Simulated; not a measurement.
Computed with DFT PBE, scalar-relativistic, plane waves, PAW. Cutoff 420 eV, Γ-centred meshes of about 0.25 Å⁻¹ or finer for metals and 0.3 Å⁻¹ for insulators (2π included), Gaussian smearing. No spin polarisation.

Temperature and zero-point effects are left out.

Compare these two cells of Sn5H, each relaxed at this level.

1.

Space group I4/mmm (No. 139). a = 3.389 Å, b = 3.389 Å, c = 24.989 Å, α = 90.00°, β = 90.00°, γ = 90.00°
```tsv
atom	site	symmetry	x	y	z
Sn	2a	4/mmm	0.0000	0.0000	0.0000
Sn	4e	4mm	0.0000	0.0000	0.3968
Sn	4e	4mm	0.0000	0.0000	0.2018
H	2b	4/mmm	0.5000	0.5000	0.0000
```

2.

Space group R-3m:H (No. 166). a = 5.449 Å, b = 5.449 Å, c = 16.848 Å, α = 90.00°, β = 90.00°, γ = 120.00°
```
atom  site  symmetry       x       y       z
  Sn    3a       -3m  0.0000  0.0000  0.0000
  Sn    6c        3m  0.0000  0.0000  0.8168
  Sn    6c        3m  0.6667  0.3333  0.9511
   H    3b       -3m  0.6667  0.3333  0.8333
```

Task: Which is lower in energy, and by how much?

Result: Cell 2 is lower, by 24 meV/atom. Cell 1 has space group I4/mmm (No. 139), 23.9 Å³/atom and no gap on its mesh; cell 2 has space group R-3m (No. 166), 24.1 Å³/atom and no gap. Counting Sn atoms around H (those within 1.25 times the shortest such distance or 1.15 times the sum of covalent radii, 1.27 where that leaves under three), cell 1 has H 6 and cell 2 has H 2. Even the lower one lies +0.19 eV/atom against the reference forms of the elements (uncorrected), so neither is stable at this level. In cell 1, Sn on a site of symmetry 4/mmm is surrounded by 4 H at 2.40 Å and 12 Sn at 3.39–3.52 Å; around Sn on a site of symmetry 4mm lie 1 H at 2.58 Å and 12 Sn at 3.39–3.52 Å; H has 4 Sn at 2.40 Å and 2 Sn at 2.58 Å; 1 more site not described. In cell 2, Sn on a site of symmetry -3m has 8 Sn at 3.09–3.25 Å; around Sn on a site of symmetry 3m lie 5 Sn at 3.09–3.35 Å, 3 H at 3.16 Å and 3 Sn at 3.58 Å; around H lie 2 Sn at 1.98 Å and 6 Sn at 3.16 Å; 1 more site not described. Both come from trial cells of a structure search, whose lowest cell (P-3m1, 33.4 Å³/atom) lies 119 meV/atom below the lower of the two.

The k mesh leaves some 4 meV/atom of noise in the energy of each metallic cell. With hydrogen, zero-point motion can shift such differences by 10 meV/atom or more. Cells relaxed within their symmetry can be saddle points. Some candidate types were left out of the draw beforehand, so a known form may be missing.

Cost: 3 of the runs behind this (PBE cell relaxation; inputs of 6 to 12 atoms) needed 47 s to 8.3 min of wall time each, on one thread of Arm Neoverse V2. Launch command: `dft run input.yaml --threads 1 --pin off --max-ram 2560MiB --backend cpu --events-out ev --progress --plain --runs-dir out`. The hosts were shared with other jobs. The program was a development build.
